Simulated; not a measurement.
**Li3Tm polymorphs, one row open**

All numbers below come from DFT PBE, scalar-relativistic, plane waves, PAW, and for the lanthanide a 4f-in-core norm-conserving potential. All cells share a 690 eV cutoff and Γ-centred k meshes spaced at most about 0.3 Å⁻¹ (about 0.25 or finer for metals, 2π included). No spin polarisation.

These are static total energies at zero pressure. Rows are sorted by volume; energies count from the lowest form computed. Coordination counts all near atoms (those within 1.25 times the shortest distance at each site; a plus sign parts nearer from farther groups; a slash parts the counts of unlike sites).

| row | form | source | atoms | coordination | V (Å³/atom) | gap on mesh (eV) | ΔE (meV/atom) |
| --- | --- | --- | --- | --- | --- | --- | --- |
| 1 | P4/mmm | invented | 4 | Li 8+4/13, Tm 14 | 22.2 | 0 | 0 |
| 2 | Im-3m | invented | 4 | Li 6, Tm 6 | 22.4 | 0 | 340 |
| 3 | BiF3 (D0_3) type, Fm-3m | invented | 4 | Li 8+6, Tm 8+6 | 22.6 | 0 | 120 |
| 4 | P6/mmm | invented | 4 | Li 10, Tm 14 | 23.2 | 0 | ? |
| 5 | Cu3Au (L1_2) type, Pm-3m | invented | 4 | Li 12, Tm 12 | 23.7 | 0 | 144 |

The cell of row 4:

```cif
data_structure
_symmetry_space_group_name_H-M 'P6/mmm'
_symmetry_Int_Tables_number 191
_cell_length_a 5.8224
_cell_length_b 5.8224
_cell_length_c 3.1649
_cell_angle_alpha 90.000
_cell_angle_beta 90.000
_cell_angle_gamma 120.000
_cell_volume 92.92
loop_
_atom_site_label
_atom_site_type_symbol
_atom_site_symmetry_multiplicity
_atom_site_Wyckoff_symbol
_atom_site_fract_x
_atom_site_fract_y
_atom_site_fract_z
_atom_site_occupancy
Li1 Li 3 g 0.50000 0.00000 0.50000 1
Tm1 Tm 1 a 0.00000 0.00000 0.00000 1
```

Q: How far above the lowest form does the open row lie?

A: 56 meV/atom, which puts it above row 1 and below row 3. Counting all near atoms, row 4 has Li 10, Tm 14 and the lowest form (row 1) has Li 8+4/13, Tm 14. Shaken at random and relaxed again, this cell came back.

An observed structure of this formula, if there is one, may be missing.

Even the lowest of the cells shown lies +0.12 eV/atom against the elements. Cells without such a test can be saddle points. Some candidate types were left out of the draw beforehand, so a known form may be missing.

The lanthanide is trivalent by construction, without f bands, f moments or other valences. The reference runs of the other elements, and any phases without the lanthanide, used 420 eV, which shifts energies against them by under 10 meV/atom. The lanthanide's reference is the lowest of its hcp, dhcp and fcc cells.
